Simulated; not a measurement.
**V, hcp: geometry optimisation**

Level of theory: DFT, r2SCAN, plane waves (500 eV) with PAW, scalar-relativistic. (PAW data from PBE, frozen cores regenerated.)

k-point mesh 13×13×7, Fermi-Dirac smearing 0.1 eV, no spin polarisation. Cell and atoms relax.

Starting structure:

```yaml
crystal:
  lattice:
    - [2.6940739632, 0.0, 0.0]
    - [-1.3470369816, 2.3331364918, 0.0]
    - [0.0, 0.0, 4.3994227819]
  atoms:
    - { symbol: V, position: [0.3333333333, 0.6666666667, 0.25] }
    - { symbol: V, position: [0.6666666667, 0.3333333333, 0.75] }
hamiltonian:
  xc: r2scan
  pseudopotentials:
    kind: paw
    paw:
      V: "pseudopotentials/V.paw"
basis:
  ecutwfc: 500
  fft_grid_basis: typed
kpoints:
  mp_grid: { grid: [13, 13, 7], shift: [0, 0, 0] }
magnetization:
  spin_polarized: false
scf:
  occupations: { method: fermi_dirac, width: 0.1 }
relax:
  max_steps: 60
  f_tol: 0.01
  cell: {}
output:
  write_density: true
  write_potential: true
  elf: true
  volumetric_format: npy
```

Question: What cell does the relaxation end in?

Answer: P6_3/mmc with a = 2.601 Å, c = 4.663 Å (c/a = 1.793); 13.66 Å³ per atom against 13.83 at the start (-1.2 %).

Question: How much energy does the relaxation gain?

Answer: 39.7 meV per atom.

The r2SCAN relaxation behind this (2 atoms in its input) took 59 s of wall time on one thread of Intel Xeon Platinum 8259CL (Skylake/Cascade Lake). Command: `dft run input.yaml --threads 1 --pin off --max-ram 3584MiB --backend cpu --events-out ev --progress --plain --runs-dir out`. The host was shared, so the time is rough. The program was a development build.
